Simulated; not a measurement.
An ordered 4-atom cell of B₂SbN on the zincblende lattice (P-4m2), relaxed with r2SCAN. It is tetragonal, P-4m2 (No. 115); conventional cell a = 3.156 Å, c = 4.602 Å, 11.46 Å³ an atom. N is surrounded by 4 B at 1.78 Å; B is surrounded by 2 N at 1.78 Å and 2 Sb at 2.17 Å; Sb is surrounded by 4 B at 2.17 Å and 4 Sb at 3.16 Å.

```yaml
crystal:
  lattice:
    - [3.15631, 0.00000, 0.00000]
    - [0.00000, 3.15631, 0.00000]
    - [0.00000, 0.00000, 4.60164]
  atoms:
    - { symbol: N, position: [0.00000, 0.00000, 0.00000] }
    - { symbol: B, position: [0.00000, 0.50000, 0.82266] }
    - { symbol: Sb, position: [0.50000, 0.50000, 0.50000] }
    - { symbol: B, position: [0.50000, 0.00000, 0.17734] }
```

The questions ask for values computed with an electronic-structure code on this geometry. These are computed values for a non-magnetic cell that may be hypothetical; none is a measurement.

Question: Is there a gap with PBE, and of what kind?

Answer: With PBE the bands overlap by 0.57 eV (counted from 1, band 13 peaks at Γ and band 14 bottoms out at Γ–Z (0.50 of the way from Γ)): no gap.

Question: What does PBE+SOC give for the gap (8×8×6 mesh)?

Answer: PBE+SOC gives no gap: the lowest nominally empty band dips 0.41 eV below the top of the last filled one (its bottom at Γ–Z (0.50 of the way from Γ), the top at Γ), so the cell is a metal or semimetal at this level.

Question: How does the gap change from PBE to r2SCAN (8×8×6)?

Answer: r2SCAN gives no gap: the lowest nominally empty band dips 0.46 eV below the top of the last filled one (its bottom at Γ–Z (0.50 of the way from Γ), the top at Γ), so the cell is a metal or semimetal at this level.

Question: What do these levels agree on?

Answer: No level opens a gap, but no hybrid is among them, and semilocal functionals can close a real gap.

Only the levels marked +SOC include spin-orbit coupling.

Where an edge lies off the special points, it is a point of the mesh or the k point where a search put PBE's edge or least direct gap, reused for the other functionals, whose own edges may lie a little apart; PBE's own value is read along its path and can be a few hundredths of an eV high.

Timing: 5 timed runs behind this (inputs of 4 atoms) took 3 to 18 s of wall time each (median 11 s), on 2 threads (processor not recorded). Of these: PBE band structure, 3 s; r2SCAN single point, 4.8 s; r2SCAN relaxation, 18 s; PBE relaxation, 18 s. The times give a sense of scale, and aren't a controlled comparison. The program was a development build.
